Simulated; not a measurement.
## Compounds of Sb: energies of formation from the elements

All-electron LAPW under PBE, scalar-relativistic, energies extrapolated to zero smearing, at cells relaxed on PAW files: LaSb (Fm-3m), a = 6.55 Å, b = 6.55 Å, c = 6.55 Å, α = 90.00°, β = 90.00°, γ = 90.00°; LaSb (P4/mmm), a = 4.18 Å, b = 4.18 Å, c = 3.48 Å, α = 90.00°, β = 90.00°, γ = 90.00°; Sb₂Au (Fm-3m), a = 6.88 Å, b = 6.88 Å, c = 6.88 Å, α = 90.00°, β = 90.00°, γ = 90.00°; SnSb (Fm-3m), a = 6.19 Å, b = 6.19 Å, c = 6.19 Å, α = 90.00°, β = 90.00°, γ = 90.00°.

The elements are taken as Au fcc, La dhcp, Sb A7, Sn alpha-Sn, by the same method, without zero-point or thermal terms. The structures needn't be the ground states, and some are hypothetical. Spin–orbit coupling is left out, and cells without a listed moment are non-magnetic or ran without spin. k spacings are 0.16 to 0.3 Å⁻¹, smearing 0.02 to 0.05 eV.

| compound | ΔE LAPW (eV/atom) | PAW − LAPW (meV/atom) | V (Å³/atom) | volume change by scalar relativity (%) |
| --- | --- | --- | --- | --- |
| LaSb (Fm-3m) | -1.276 | -0.3 | 35.14 | ? |
| LaSb (P4/mmm) | -1.048 | -0.3 | 30.43 | ? |
| Sb₂Au (Fm-3m) | 0.059 | -0.4 | 27.17 | -8.3 |
| SnSb (Fm-3m) | 0.004 | 0.3 | 29.66 | – |

Task: Fill in "volume change by scalar relativity (%)" for the row "LaSb (P4/mmm)".

Result: -0.9.

Task: Fill in "volume change by scalar relativity (%)" for the row "LaSb (Fm-3m)".

Result: -3.8.

Cost: 14 timed runs behind this (inputs of 2 to 3 atoms) took 3.8 s to 3.4 min of wall time each (median 34 s), on one thread of various Arm Neoverse and Intel Xeon processors. Launch command of the longest: `dft run input.yaml --threads 1 --pin off --max-ram 2048MiB --backend cpu --events-out ev --progress --plain --runs-dir out`. The hosts were shared, and the program was a development build.
